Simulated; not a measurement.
# Calculated Ge-73 nuclear quadrupole resonance for Ti6Ge5 under strain

Cell: a refined structure from the COD, relaxed with PBE at fixed cell and then changed (z stretched by 2 %, ions relaxed).

```cif
data_structure
_symmetry_space_group_name_H-M 'P 1'
_symmetry_Int_Tables_number 1
_cell_length_a 9.7195
_cell_length_b 9.7195
_cell_length_c 9.7195
_cell_angle_alpha 131.694
_cell_angle_beta 59.046
_cell_angle_gamma 148.125
_cell_volume 359.07
loop_
_atom_site_label
_atom_site_type_symbol
_atom_site_fract_x
_atom_site_fract_y
_atom_site_fract_z
_atom_site_occupancy
Ti1 Ti 0.14150 0.11208 0.25358 1
Ti2 Ti 0.85850 0.88792 0.74642 1
Ti3 Ti 0.64150 0.38792 0.02942 1
Ti4 Ti 0.35850 0.61208 0.97058 1
Ti5 Ti 0.43716 0.24273 0.67989 1
Ti6 Ti 0.56284 0.75727 0.32011 1
Ti7 Ti 0.93716 0.25727 0.19444 1
Ti8 Ti 0.06284 0.74273 0.80556 1
Ti9 Ti 0.05822 0.75000 0.30822 1
Ti10 Ti 0.44178 0.75000 0.69178 1
Ti11 Ti 0.94178 0.25000 0.69178 1
Ti12 Ti 0.55822 0.25000 0.30822 1
Ge13 Ge 0.28873 0.29890 0.58763 1
Ge14 Ge 0.71127 0.70110 0.41237 1
Ge15 Ge 0.78873 0.20110 0.98984 1
Ge16 Ge 0.21127 0.79890 0.01016 1
Ge17 Ge 0.06844 0.40296 0.47141 1
Ge18 Ge 0.93156 0.59704 0.52859 1
Ge19 Ge 0.56844 0.09704 0.66548 1
Ge20 Ge 0.43156 0.90296 0.33452 1
Ge21 Ge 0.75000 0.75000 0.00000 1
Ge22 Ge 0.25000 0.25000 0.00000 1
```

Sites (sets of like atoms) are named by element and the number of their first atom in this list.

The numbers come from a DFT calculation (PBE, plane waves and PAW, scalar-relativistic, 420 eV cutoff, Γ-centred 8×8×8 k-points, Fermi–Dirac smearing 0.05 eV).

Ge-73: I = 9/2, Q = -196.0 mb (year-2017 value). Static lattice, zero field.

(1) At which frequencies do the Ge-73 NQR lines lie?

Answers

(1) For I = 9/2 and η = 0 the lines are |C_Q|/24 times 1, 2, 3 and 4; η shifts the lowest up most. At large η the states mix, and weaker lines appear at sums of the main ones; lines under 5 % of the strongest are left out.

| site | atoms | V_zz (10²¹ V/m²) | C_Q (MHz) | η | line frequencies (MHz) |
| --- | --- | --- | --- | --- | --- |
| Ge13 | 13, 14, 15, 16 | -11.16 | 52.9 | 0.66 | 4.37, 6.00, 6.03, 8.50, 10.4 |
| Ge17 | 17, 18, 19, 20 | -11.43 | 54.2 | 0.22 | 3.08, 4.31, 6.71, 8.99 |
| Ge21 | 21, 22 | -9.96 | 47.2 | 0.95 | 4.73, 4.96, 6.95, 7.25, 9.69 |

At Ge17 V_zz points along its shortest bond, to Ti (within 12°).

The run finds no gap above 0.1 eV (a metal, or nearly one), so the gradients can move by 10 % or more with the k-mesh.

The relaxation (3 steps) took 5.2 min of wall time (21 min of CPU time) and 5 GiB at its peak, on 4 threads of Arm Neoverse V1 (aarch64; 8 cores open to the job, memory cap 8.0 GiB, no GPU), a shared host with a load of 0.4 a core.
